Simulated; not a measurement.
# Bands of YAs

```
CELL_PARAMETERS angstrom
0.00000 2.91284 2.91284
2.91284 0.00000 2.91284
2.91284 2.91284 0.00000
ATOMIC_POSITIONS crystal
Y 0.00000 0.00000 0.00000
As 0.50000 0.50000 0.50000
```

Atoms are numbered in the order listed.

The conventional cell has a = 5.826 Å, b = 5.826 Å, c = 5.826 Å, α = 90.00°, β = 90.00°, γ = 90.00°. Y (atom 1) is surrounded by 6 As at 2.91 Å. Around As (atom 2) lie 6 Y at 2.91 Å.

The cell was built from the rocksalt type and relaxed in the same program, and has space group Fm-3m; it needn't be a known or the stable phase.

Level of theory: DFT, PBE, all-electron LAPW, Dirac equation with spin-orbit coupling.

Numerical set-up: a Γ-centred 11×11×11 k mesh, Fermi–Dirac smearing of 0.05 eV, basis error target 0.5 meV/atom, no spin polarisation.

Points in fractions of the reciprocal vectors of this cell: Γ (0, 0, 0), X (0.5, 0, 0.5), U (0.625, 0.25, 0.625), K (0.375, 0.375, 0.75), L (0.5, 0.5, 0.5), W (0.5, 0.25, 0.75). The path joins them by straight lines in the order Γ–X–U–K–Γ–L–W–X; legs that retrace an earlier one aren't tabulated. Energies are in eV from the Fermi level.

Problem. Is there a gap?

Solution. none: bands cross the Fermi level, a metal.

Problem. List the levels between -5 and 2 eV at the symmetry points.

Solution. 
Γ: 0.18 (×2), 0.54 (×4), 1.34 (×4), 1.38 (×2)
X: -2.83 (×2), -0.91 (×2), -0.67 (×2), -0.45 (×2)
U: -2.74 (×2), -2.65 (×2), -1.48 (×2), 1.30 (×2)
K: -2.74 (×2), -2.65 (×2), -1.48 (×2), 1.30 (×2)
L: -4.33 (×2), -2.09 (×2), -1.98 (×2)
W: -2.48 (×2), -2.41 (×2), -2.30 (×2)

The run behind this (2 atoms in its input) took 2.4 min of wall time on one thread (processor not recorded). Launch command: `dft run input.yaml --threads 1 --pin off --max-ram 2048MiB --backend cpu --events-out ev --progress --plain --runs-dir out`. The program was a development build.
